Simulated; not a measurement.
**TiRu: reading a single point**

```xyz
2
Lattice="3.1312 0.0000 0.0000 0.0000 3.1312 0.0000 0.0000 0.0000 3.1312" Properties=species:S:1:pos:R:3 pbc="T T T"
Ru    0.0000    0.0000    0.0000
Ti    1.5656    1.5656    1.5656
```

Single point with PBE, no spin polarisation. Cutoff 420 eV, PAW datasets, 11×11×11 Γ-centred k mesh, fermi-dirac filling (width 0.1 eV).

Q: Give the Bader charges.

A: Bader charges in e: Ti +1.34, Ru -1.34. In the mean Ti gives up most and Ru takes most.

Q: Describe some of the short contacts.

A: Ru–Ti at 2.71 Å: least valence density 0.29 e/Å³ and ELF 0.21 there. Ru–Ru at 3.13 Å: least valence density 0.25 e/Å³ and ELF 0.41 there. Ti–Ti at 3.13 Å: least valence density 0.17 e/Å³ and ELF 0.27 there. Both are smooth PAW fields, read partly inside the augmentation spheres.

Q: Is the cell too large or too small?

A: The pressure is -9.2 GPa (compression positive), so with the atoms held at these fractions the cell would first shrink.

Q: Is it stable against the elements?

A: -0.73 eV an atom against the elements' usual phases (free molecules for gases, crystals otherwise, with no correction for O₂ or N₂), so it is bound against them; other compounds may still compete. Relaxing would lower it.

Q: What happens at the Fermi level?

A: It is a metal, with about 0.51 states/eV a cell as the mean within 0.25 eV of the Fermi level, mostly Ti d (51 %) and Ru d (26 %).

Origin: a known structure type with other elements, at an estimated volume, so it need not be a known compound.

Timing: the run behind this (2 atoms in its input) took 14 s on one thread (processor not recorded). The program was a development build.
